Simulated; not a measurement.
All numbers below come from DFT PBE, scalar-relativistic, plane waves, PAW. Settings: cutoff 420 eV, Γ-centred meshes spaced at most about 0.3 Å⁻¹, and about 0.25 Å⁻¹ or finer for metals (2π included), Gaussian smearing. No spin polarisation.

Each guess is relaxed in cell and atoms at zero pressure, on a coarse mesh first where it starts far from rest and then on a converged one. The steps can't lower the symmetry of the start, but it can rise. Energies are static (0 K, no zero-point motion).

Two unrelaxed guesses for BeZn3Te4:

A.

Space group P-43m (No. 215). a = 5.744 Å, b = 5.744 Å, c = 5.744 Å, α = 90.00°, β = 90.00°, γ = 90.00°
| atom | site | symmetry | x | y | z |
| --- | --- | --- | --- | --- | --- |
| Be | 1b | -43m | 0.5000 | 0.5000 | 0.5000 |
| Zn | 3d | -42.m | 0.0000 | 0.0000 | 0.5000 |
| Te | 4e | .3m | 0.2500 | 0.2500 | 0.2500 |

B.

Space group I4/mmm (No. 139). a = 5.744 Å, b = 5.744 Å, c = 11.487 Å, α = 90.00°, β = 90.00°, γ = 90.00°
| atom | site | symmetry | x | y | z |
| --- | --- | --- | --- | --- | --- |
| Be | 2a | 4/mmm | 0.0000 | 0.0000 | 0.0000 |
| Zn | 4d | -4m2 | 0.0000 | 0.5000 | 0.2500 |
| Zn | 2b | 4/mmm | 0.5000 | 0.5000 | 0.0000 |
| Te | 4c | mmm. | 0.0000 | 0.5000 | 0.0000 |
| Te | 4e | 4mm | 0.0000 | 0.0000 | 0.2500 |

Question: Which guess leads to the lower structure, and by how much?

Answer: A ends lower, by 0.35 eV/atom. A: P-43m at 23.7 Å³/atom → P-43m at 27.7 Å³/atom; B: I4/mmm at 23.7 Å³/atom → I4/mmm at 23.0 Å³/atom. Counting Te atoms around Be and Zn (those within 1.25 times the shortest such distance or 1.15 times the sum of covalent radii, 1.27 where that leaves under three; a plus sign parts nearer from farther groups; a slash parts the counts of unlike sites), the end of A has Be 4, Zn 4 and the end of B has Be 2+4, Zn 4+2/6. End of A. Conventional cell: a = 6.048 Å. Be has 4 Te at 2.49 Å; Zn has 4 Te at 2.66 Å; Te has 1 Be at 2.49 Å and 3 Zn at 2.66 Å. End of B. Conventional cell: a = 5.689 Å, c = 11.385 Å. Be is surrounded by 2 Te at 2.58 Å and 4 Te at 2.84 Å; around Zn on a site of symmetry -4m2 lie 6 Te at 2.85–2.86 Å; Te on a site of symmetry mmm has 2 Be at 2.84 Å and 4 Zn at 2.84–2.85 Å; 2 more sites not described.

Cells without such a test can be saddle points. Shaken at random and relaxed again, the end of A came back. Neither end is the lowest form computed: that has Be and Zn ordered on zinc blende sites, space group I-42m (No. 121) and lies 6 meV/atom below the better end. These runs have no spin–orbit coupling, which can matter for Te. Some candidate types were left out of the draw beforehand, so a known form may be missing.
